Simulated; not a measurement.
Competing defect configurations in cubic perovskite KMgF3, charge −1

Calculated with an electronic-structure code (density functional theory, PAW, plane waves); no spin–orbit coupling unless a column names it. Supercell K8Mg8F24N, charge −1, a = 7.983 Å, b = 7.983 Å, c = 7.983 Å, α = 90.00°, β = 90.00°, γ = 90.00°, the single k point (¼, ¼, ¼). All starts hold the same atoms, so total energies compare directly. Each was relaxed with PBEsol in a fixed cell; other functionals are single points on PBEsol atoms.

Starts (places in fractions of the cell):
- start 1: N started midway between two neighbours at (0.375, 0.375, 0.500)
- start 2: N started at a second open point at (0.250, 0.500, 0.500)
- start 3: N started on a Mg site and Mg started in the widest void, 2.82 Å apart at the start at (0.250, 0.250, 0.250; 0.500, 0.250, 0.500)
- start 4: N started on a F site and F started in the widest void, 3.46 Å apart at the start at (0.250, 0.250, 0.500; 0.500, 0.500, 0.250)
- start 5: N started in the widest void at (0.500, 0.750, 0.500)

**Question.** Which start is likely to end lowest, and by about how much?

**Answer.** PBEsol: start 1, start 2, start 3, start 5 (one structure), by 0.39 eV over the next; r²SCAN: start 4, by 0.14 eV over the next.

```
  start  PBEsol energy above the lowest (eV)  r²SCAN energy above the lowest (eV)  moment (μB, PBEsol)      nearest atoms at the end (Å)
start 1                                 0.01                                 0.15          0 (no spin)  F 1.57, Mg 2.02, Mg 2.02, K 2.60
start 2                                 0.00                                 0.14          0 (no spin)  F 1.56, Mg 2.02, Mg 2.02, K 2.57
start 3                                 0.00                                 0.14          0 (no spin)  F 1.56, Mg 2.02, Mg 2.02, K 2.56
start 4                                 0.39                                 0.00                  2.0  Mg 2.07, Mg 2.07, F 2.79, K 2.85
start 5                                 0.00                                 0.14          0 (no spin)  F 1.56, Mg 2.02, Mg 2.02, K 2.57
```

The functionals disagree on the lowest. By r²SCAN the Boltzmann weight of the second against the lowest is about 0.2 at 1000 K, before site counts and vibrations. In start 1, start 2, start 3, start 5 an atom moved over 1.2 Å, so the end is another structure than the start's name says. Start 1, start 2, start 3, start 5 ran without spin and the others with it, so the order mixes two treatments.

Nearest atoms count from the first placed atom, else from the first vacant site. Each end is a point of small forces, not tested as a minimum, and a lower structure may exist that no start reached. The ideal cubic host may itself distort, and open points of one kind can be equal by symmetry.

Wall-clock times with 41 atoms in the input: r2SCAN single point (5 runs), 3.1 to 35 s each on 7 to 8 threads, plus one NVIDIA GB300 GPU for 4 of the runs; PBEsol relaxation (5 runs), 9 to 52 s each on 7 to 8 threads, plus one NVIDIA GB300 GPU for 4 of the runs. They ran on 7 to 8 threads of Arm Neoverse V2, plus one NVIDIA GB300 GPU for 8 of the runs. Launch command of the longest: `dft run in.yaml --threads 7 --pin off --max-ram 13300MiB --runs-dir r --events-out ev --progress --plain`. The times give a sense of scale, and aren't a controlled comparison. The machines were shared, and the program was a development build.
